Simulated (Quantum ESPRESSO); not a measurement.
Set up this calculation in Quantum ESPRESSO 7.5, as the native input.

| Item | Value |
| --- | --- |
| Task | single point |
| Functional | PBE |
| Potentials or basis | GBRV 1.5 PBE |
| Cutoff | 762 eV |
| Density cutoff | 6095 eV |
| k mesh | 4 × 4 × 4 |
| Occupations | gaussian, width 0.05 eV |
| Spin | collinear spin, ferromagnetic start |
| Starting moments | [2.0, 0.0, 0.0] μB |
| Hubbard terms | W d U = 7 eV |
| Hubbard projectors | ortho-atomic |
| Double | 1 |
| Start of the occupations | crystal_field |
| Moments locked | none |
| Magnetic state asked for | fm |
| Symmetry | off |
| Formal shell electrons | 1 d2 |
| Iterations with occupations held | 5 |
| Nosym | yes |
| SCF threshold | 7.5e-07 Ry |
| Most SCF iterations | 100 |
| Mixing ndim | 20 |
| Mixing beta | 0.7 |

The system is Te2W.

```
W Te
1.0
     0.00000    3.39142    3.39142
     3.39142    0.00000    3.39142
     3.39142    3.39142    0.00000
W Te
1 2
Direct
  0.00000 0.00000 0.00000
  0.25000 0.25000 0.25000
  0.75000 0.75000 0.75000
```

Measurements of this composition are mostly on another form, of space group No. 31.

The input as run:

pw.in

```
&CONTROL
  calculation = 'scf'
  prefix = 'pwscf'
  outdir = './tmp'
  pseudo_dir = './pseudo'
  tprnfor = .true.
  disk_io = 'nowf'
/
&SYSTEM
  ibrav = 0
  nat = 3
  ntyp = 2
  ecutwfc = 56
  ecutrho = 448
  nbnd = 23
  occupations = 'smearing'
  smearing = 'gaussian'
  degauss = 0.00367493
  nspin = 2
  starting_magnetization(1) = 0.1429
  starting_magnetization(2) = 0
  nosym = .true.
  starting_ns_eigenvalue(1,1,1) = 0
  starting_ns_eigenvalue(2,1,1) = 0
  starting_ns_eigenvalue(3,1,1) = 0
  starting_ns_eigenvalue(4,1,1) = 1
  starting_ns_eigenvalue(5,1,1) = 1
  starting_ns_eigenvalue(1,2,1) = 0
  starting_ns_eigenvalue(2,2,1) = 0
  starting_ns_eigenvalue(3,2,1) = 0
  starting_ns_eigenvalue(4,2,1) = 0
  starting_ns_eigenvalue(5,2,1) = 0
/
&ELECTRONS
  conv_thr = 7.5d-07
  electron_maxstep = 100
  mixing_beta = 0.7
  mixing_ndim = 20
  mixing_fixed_ns = 5
/
ATOMIC_SPECIES
W    183.8400 w_pbe_v1.2.uspp.F.UPF
Te   127.6000 te_pbe_v1.uspp.F.UPF
CELL_PARAMETERS angstrom
   0.0000000000    3.3914170000    3.3914170000
   3.3914170000    0.0000000000    3.3914170000
   3.3914170000    3.3914170000    0.0000000000
ATOMIC_POSITIONS crystal
W      0.0000000000    0.0000000000    0.0000000000
Te     0.2500000000    0.2500000000    0.2500000000
Te     0.7500000000    0.7500000000    0.7500000000
K_POINTS automatic
4 4 4 0 0 0
HUBBARD {ortho-atomic}
U W-5d 7.0
```

Potentials or basis: GBRV 1.5 PBE.

Launch:

```console
$ OMP_NUM_THREADS=1 mpirun -n 2 pw.x -nk 2 -in pw.in > pw.out
```

It gave:

```
Band gap on the k mesh                                : none (metal or under the smearing width)
Net moment                                            : 2.28 μB per cell
Absolute moment                                       : 4.52 μB per cell
Site moments                                          : W +2.72; Te -0.43 μB
Valence electrons inside the program's atomic spheres : W 11.85; Te 3.81
```

Caveat: the k mesh is coarse (spacing up to 0.40 Å⁻¹), so the values aren't converged; the U is typed as a test and isn't derived for this compound.

Run time: 7.1 min on 2 MPI ranks on Arm Neoverse V2, on a shared host, peak memory 0.94 GiB a rank.
